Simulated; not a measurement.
All numbers below come from DFT PBE, scalar-relativistic, plane waves, PAW. Settings: cutoff 420 eV, Γ-centred meshes spaced at most about 0.3 Å⁻¹ (2π included), Gaussian smearing. No spin polarisation.

Each guess is relaxed in cell and atoms at zero pressure, on a coarse mesh first where it starts far from rest and then on a converged one. The steps can't lower the symmetry of the start, but it can rise. Energies are static (0 K, no zero-point motion).

Two unrelaxed guesses for AlGa₃Sb₄:

A.

```
Al Ga Sb
1.0
     5.76549    0.00000    0.00000
     0.00000    5.76549    0.00000
     0.00000    0.00000    5.76549
Al Ga Sb
1 3 4
Direct
  0.00000 0.00000 0.00000
  0.50000 0.00000 0.50000
  0.50000 0.50000 0.00000
  0.00000 0.50000 0.50000
  0.75000 0.25000 0.25000
  0.75000 0.75000 0.75000
  0.25000 0.25000 0.75000
  0.25000 0.75000 0.25000
```

B.

```
Al Ga Sb
1.0
     5.76549    0.00000    0.00000
     0.00000    5.76549    0.00000
     0.00000    0.00000    5.76549
Al Ga Sb
1 3 4
Cartesian
  2.8827 2.8827 2.8827
  2.8827 0.0000 0.0000
  0.0000 2.8827 0.0000
  0.0000 0.0000 2.8827
  4.3241 4.3241 1.4414
  4.3241 1.4414 4.3241
  1.4414 4.3241 4.3241
  1.4414 1.4414 1.4414
```

Problem. Where do they end, and which end is lower?

Solution. Both fall into one structure. A: P-43m at 24.0 Å³/atom → P-43m at 30.0 Å³/atom; B: P-43m at 24.0 Å³/atom → P-43m at 30.0 Å³/atom. Conventional cell: a = 6.216 Å. Al has 4 Sb at 2.69 Å; around Ga lie 4 Sb at 2.69 Å; Sb has 3 Ga at 2.69 Å and 1 Al at 2.69 Å.

```yaml
crystal:
  lattice:
    - [6.21643, 0.00000, 0.00000]
    - [0.00000, 6.21643, 0.00000]
    - [0.00000, 0.00000, 6.21643]
  atoms:
    - { symbol: Al, position: [0.50000, 0.50000, 0.50000] }
    - { symbol: Ga, position: [0.50000, 0.00000, 0.00000] }
    - { symbol: Ga, position: [0.00000, 0.50000, 0.00000] }
    - { symbol: Ga, position: [0.00000, 0.00000, 0.50000] }
    - { symbol: Sb, position: [0.75009, 0.75009, 0.24991] }
    - { symbol: Sb, position: [0.75009, 0.24991, 0.75009] }
    - { symbol: Sb, position: [0.24991, 0.75009, 0.75009] }
    - { symbol: Sb, position: [0.24991, 0.24991, 0.24991] }
```

Ends held by symmetry can be saddle points. This end isn't the lowest form computed: that has Al and Ga ordered on zinc blende sites, space group P-4m2 (No. 115) and lies 0 meV/atom below it. These runs have no spin–orbit coupling, which can matter for Sb. Some structure types and database cells were kept out of the candidates from the start, so a known form may be missing.
